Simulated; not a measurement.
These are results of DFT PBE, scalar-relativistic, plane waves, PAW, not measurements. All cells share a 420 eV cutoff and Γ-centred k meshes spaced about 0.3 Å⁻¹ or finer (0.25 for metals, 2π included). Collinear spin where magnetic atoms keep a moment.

These are static total energies at zero pressure.

Compare these two cells of TiGe₄Pd₂, each relaxed at this level.

A. (no moments)

```
CELL_PARAMETERS angstrom
5.69279 0.00000 0.00000
0.00000 5.69279 0.00000
0.00000 0.00000 3.71216
ATOMIC_POSITIONS crystal
Ti 0.00000 0.00000 0.00000
Ge 0.26150 0.26150 0.50000
Ge 0.73850 0.73850 0.50000
Ge 0.73850 0.26150 0.50000
Ge 0.26150 0.73850 0.50000
Pd 0.50000 0.00000 0.00000
Pd 0.00000 0.50000 0.00000
```

B. (ferromagnetic moments up to 0.4 μB)

```
CELL_PARAMETERS angstrom
4.45239 0.00000 0.00000
0.00000 4.45239 0.00000
0.00000 0.00000 6.06370
ATOMIC_POSITIONS crystal
Ti 0.50000 0.50000 0.00000
Ge 0.00000 0.50000 0.73993
Ge 0.50000 0.00000 0.73993
Ge 0.00000 0.50000 0.26007
Ge 0.50000 0.00000 0.26007
Pd 0.50000 0.50000 0.50000
Pd 0.00000 0.00000 0.00000
```

Question: Which form is favoured at zero pressure, and by what margin per atom?

Answer: B is lower, by 65 meV/atom. A has space group P4/mmm (No. 123), 17.2 Å³/atom and no gap on its mesh; B has space group P4/mmm (No. 123), 17.2 Å³/atom and no gap. Their magnetic states differ too, which can make part of the margin. In A, around Ti lie 8 Ge at 2.81 Å and 4 Pd at 2.85 Å; Ge is surrounded by 2 Ge at 2.72 Å, 4 Pd at 2.74 Å, 2 Ti at 2.81 Å and 2 Ge at 2.98 Å; around Pd lie 8 Ge at 2.74 Å and 2 Ti at 2.85 Å. In B, Ti is surrounded by 8 Ge at 2.73 Å and 6 Pd at 3.03–3.15 Å; Ge has 4 Pd at 2.66–2.73 Å, 2 Ti at 2.73 Å, 1 Ge at 2.91 Å and 5 Ge at 3.15 Å; Pd on its first site has 8 Ge at 2.66 Å and 2 Ti at 3.03 Å; 1 more site not described. Both come from trial cells of a structure search.

The magnetic state reached may not be the lowest. Trial moments fell under 0.15 μB along the way in P4/mmm; another start might hold them. With atoms moved at random, B came back. A had no clear such test and can be a saddle point. Some candidate types were left out of the draw beforehand, so a known form may be missing.

Wall-clock times, where recorded: PBE single point (7 atoms), 46 s on one thread; PBE cell relaxation (2 runs, 7 atoms), 95 s to 5.2 min each on one thread; PBE phonon run, 35 min on 3 threads. They ran on Intel Xeon at 2.7 GHz. Launch command of the longest: `dft run input.yaml --threads 3 --pin off --max-ram 7680MiB --backend cpu --events-out ev --progress --plain --runs-dir out`. The times give a sense of scale, and aren't a controlled comparison. The hosts were shared with other jobs. The program was a development build.
